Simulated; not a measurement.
Level of theory: DFT PBE, scalar-relativistic, plane waves, PAW. All cells share a 420 eV cutoff and Γ-centred k meshes spaced at most about 0.3 Å⁻¹ (about 0.25 or finer for metals, 2π included). No spin polarisation.

Each guess is relaxed in cell and atoms at zero pressure, on a coarse mesh first where it starts far from rest and then on a converged one. The steps can't lower the symmetry of the start, but it can rise. Energies are static (0 K, no zero-point motion).

Two unrelaxed guesses for Be2CdO3:

A.

```yaml
crystal:
  lattice:
    - [2.50565, -4.34471, 0.00000]
    - [2.50565, 4.34471, 0.00000]
    - [-0.06017, 0.00000, 2.87237]
  atoms:
    - { symbol: Be, position: [0.66700, 0.33300, 0.00000] }
    - { symbol: Be, position: [0.33300, 0.66700, 0.00000] }
    - { symbol: Cd, position: [0.00000, 0.00000, 0.00000] }
    - { symbol: O, position: [0.00000, 0.50000, 0.50000] }
    - { symbol: O, position: [0.50000, 0.00000, 0.50000] }
    - { symbol: O, position: [0.50000, 0.50000, 0.50000] }
```

B.

```yaml
crystal:
  lattice:
    - [2.92386, 0.00000, 0.00000]
    - [0.00000, 2.92386, 0.00000]
    - [0.00000, 0.00000, 9.25845]
  atoms:
    - { symbol: Be, position: [0.00000, 0.00000, 0.33344] }
    - { symbol: Be, position: [0.00000, 0.00000, 0.66656] }
    - { symbol: Cd, position: [0.00000, 0.00000, 0.00000] }
    - { symbol: O, position: [0.50000, 0.50000, 0.17872] }
    - { symbol: O, position: [0.50000, 0.50000, 0.50000] }
    - { symbol: O, position: [0.50000, 0.50000, 0.82128] }
```

**Question.** Do they relax into the same structure? If not, which is lower?

**Answer.** No. A ends lower, by 1.10 eV/atom. A: C2/m at 10.4 Å³/atom → Cmmm at 9.6 Å³/atom; B: P4/mmm at 13.2 Å³/atom → P4/mmm at 8.8 Å³/atom. Counting O atoms around Be and Cd (those within 1.25 times the shortest such distance or 1.15 times the sum of covalent radii; a plus sign parts nearer from farther groups; the shortest distance is added where it is long for a bond), the end of A has Be 2+2, Cd 4 and the end of B has Be 8 from 2.1 Å, Cd 8. End of A. Conventional cell: a = 5.329 Å, b = 7.741 Å, c = 2.799 Å. Around Be lie 2 O at 1.57 Å, 2 O at 1.79 Å, 1 Be at 2.22 Å, 3 Cd at 2.76–2.89 Å and 2 Be at 2.80 Å; Cd is surrounded by 4 O at 2.35 Å, 6 Be at 2.76–2.89 Å, 2 Cd at 2.80 Å and 4 O at 3.01 Å; O on a site of symmetry 2/m is surrounded by 2 Be at 1.57 Å and 2 Cd at 2.35 Å; 1 more site not described. End of B. Conventional cell: a = 2.569 Å, c = 7.975 Å. Around Be lie 8 O at 2.13–2.19 Å, 5 Be at 2.45–2.57 Å and 1 Cd at 2.76 Å; around Cd lie 8 O at 2.46 Å, 4 Cd at 2.57 Å and 2 Be at 2.76 Å; O on a site of symmetry 4/mmm is surrounded by 8 Be at 2.19 Å, 2 O at 2.34 Å and 4 O at 2.57 Å; 1 more site not described.

Ends held by symmetry can be saddle points.
